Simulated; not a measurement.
## Two states of EuPS₂

```xyz
8
Lattice="4.3595 0.0082 -0.0379 0.0082 4.2354 -0.0324 -0.0842 -0.0719 9.8051" Properties=species:S:1:pos:R:3 pbc="T T T"
Eu    2.1838    4.1628    1.8250
Eu    0.0838    2.0729    8.1661
S     0.1732    4.0860    4.7611
S     2.3448    1.8081    4.7073
P     0.0052    1.9688    3.4481
P     2.1989    0.1893    6.2345
S     4.2263    0.1786    0.1140
S     1.9765    2.2273    9.6642
```

The numbers come from plane-wave PAW DFT: PBE, with U_eff = 2.66 eV on Eu f (all-electron-ortho-atomic projectors), 420 eV, 4×4×2 (shifted by 0.5, 0.5, 0.5 steps) k points, fermi-dirac occupations (width 0.0737 eV). Nothing was relaxed.

State A: Eu1 up, Eu2 up (collinear spin). State B: Eu1 up, Eu2 down (collinear spin).

**Question.** Compare the two self-consistent states.

**Answer.** State A is lower by 4.0 meV an atom at zero smearing; in free energy at this smearing B lies +3.4 meV an atom from A. So small a gap isn't resolved on this mesh where a state is a metal.

```
state  free energy (meV/atom)  largest moment in a small sphere (μB)  net moment (μB/cell)  gap on mesh (eV)  pressure (GPa)  largest force (eV/Å)
    A                     0.0                                   6.67                 13.56             metal             3.0                  2.68
    B                     3.4                                   6.68                  0.14             metal             3.1                  2.71
```

Origin: a cell with some sites substituted, so it need not be a known compound. Caveats: another magnetic order, which this cell may not hold, can open a gap; the k mesh is coarse if the cell is a metal; atoms or cell far from equilibrium.

Timing: of two timed runs behind this (inputs of 8 atoms), the shorter took 35 s of wall time and the longer 60 s, on one thread (processor not recorded). The program was a development build.
